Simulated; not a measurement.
# YbPb: a line through a two-coordinate scan

An exercise on one series of results from a longer session: the logs are not shown, and one member is left open.

Computed with an electronic-structure code (DFT PBEsol, scalar-relativistic, plane waves, PAW, unless a step's input says otherwise).

10 further runs of the same task are left out: 1 that didn't finish, 9 set aside as unsound or not needed.

**The system as given**

The structure is tetragonal, space group P4/mmm (No. 123). Conventional cell: a = 3.514 Å, b = 3.514 Å, c = 4.438 Å, α = 90.00°, β = 90.00°, γ = 90.00°. Around Yb (site symmetry 4/mmm) lie 8 Pb at 3.33 Å and 4 Yb at 3.51 Å. Around Pb (site symmetry 4/mmm) lie 8 Yb at 3.33 Å and 4 Pb at 3.51 Å.

Coordinates:

```cif
data_structure
_symmetry_space_group_name_H-M 'P 1'
_symmetry_Int_Tables_number 1
_cell_length_a 3.5143
_cell_length_b 3.5143
_cell_length_c 4.4380
_cell_angle_alpha 90.000
_cell_angle_beta 90.000
_cell_angle_gamma 90.000
_cell_volume 54.81
loop_
_atom_site_label
_atom_site_type_symbol
_atom_site_fract_x
_atom_site_fract_y
_atom_site_fract_z
_atom_site_occupancy
Yb1 Yb 0.00000 0.00000 0.00000 1
Pb1 Pb 0.50000 0.50000 0.50000 1
```

It is the result of an earlier relaxation at this level (volume 27.41 Å³/atom; gap on the mesh: none (metal)).

**What is varied**

The energy is mapped over a normal mode and a strain (zone-centre modes of the cell shown) (x along [1 0 0], y along [0 1 0], z along [0 0 1] of the conventional cell).

- amplitude of mode 4 (77 cm⁻¹), largest displacement in the unstrained cell: 11 values from −0.208 to 0.208 Å
- strain +e along z and -e/2 along x and y: 7 values from −7.00 to 7.00 %

Nothing else is relaxed (the pattern is fixed in fractional coordinates). Energies count from the relaxed high-symmetry cell. Points are written as (first, second).

The modes come from a phonon run on the reference cell, made beforehand.

The patterns, per unit of each coordinate (Å):

```csv
atom,x1,y1,z1
Yb1,1.000,0.000,0.000
Pb2,-0.835,0.000,0.000
```

The first run:

File input.yaml:

```yaml
crystal:
  lattice:
    - [3.6373067541, 0.0, 0.0]
    - [0.0, 3.6373067541, 0.0]
    - [0.0, 0.0, 4.1273386736]
  atoms:
    - { symbol: Yb, position: [-0.0236746598, 0.0, 0.0] }
    - { symbol: Pb, position: [0.5197726257, 0.5, 0.5] }
basis:
  ecutwfc: 420
kpoints:
  mp_grid: { grid: [12, 12, 10] }
hamiltonian:
  xc: pbesol
scf:
  occupations: { method: gaussian, width: 0.15 }
output:
  forces: true
  stress: true
  eigenvalues: true
```

Run with:

```console
$ dft run input.yaml --threads 2 --pin off --max-ram 5120MiB --backend cpu --events-out ev --progress --plain --runs-dir out
```

Among the steps run: The run at (−0.083 Å, −7.00 %); Point (−0.083 Å, −2.33 %); Grid point (−0.083 Å, 0.00 %); Grid point (−0.083 Å, 2.33 %); Point (−0.083 Å, 4.67 %); Grid point (−0.083 Å, 7.00 %).

One table of the session follows, with a row left open; its other results are not shown here.

```
strain +e along z and -e/2 along x and y (%)  energy (meV)  slope (meV per %)  pressure (GPa)  largest force on an atom (eV/Å)
                                       −7.00            54               −6.4            0.71                            0.391
                                       −4.67             ?                  ?               ?                                ?
                                       −2.33            29               −3.7            0.30                            0.336
                                        0.00            24               −0.8            0.20                            0.313
                                        2.33            27                3.9            0.14                            0.291
                                        4.67            43               10.1            0.15                            0.270
                                        7.00            74               16.1            0.22                            0.249
```

**Question.** Estimate the row for strain +e along z and -e/2 along x and y (%) = −4.67.

Worked estimate for «energy (meV)». A straight line through the neighbours (−7.00, 54) and (−2.33, 29) gives 54 + (29 − 54) × (−4.67 − −7.00) / (−2.33 − −7.00) = 42; a parabola fitted to 3 rows on both sides gives 39.

The run gave: energy (meV): 40; slope (meV per %): −5.4; pressure (GPa): 0.47; largest force on an atom (eV/Å): 0.363. In «energy (meV)» the line misses by +2 and the parabola by -1.

Energies count from the relaxed high-symmetry cell. Rows without a step come from runs not printed here or follow by symmetry. Slopes come from the forces (and the stress, where the cell changes), not from differences of energies.

In words: Along the line the energy is lowest at 0.00 %, 24 meV from the zero. Energies and slopes round the minimum, fitted together, put the minimum at 0.478 %, with a curvature of about 1.7 meV per %². The highest point computed, at 7.00 %, lies 50 meV above the lowest. This is one cut through a surface in two coordinates; the map's lowest point lies off it. Spin-orbit coupling is left out for Pb, Yb.

Timing: 8 timed runs behind this (inputs of 2 atoms) took 15 s to 12 min of wall time each (median 18 s), on 2 threads of Arm Neoverse V2. For example: PBEsol single point (6 runs), 15 to 20 s each; PBEsol cell relaxation, 31 s. This isn't a like-for-like benchmark. The hosts were shared with other jobs. The program was a development build.
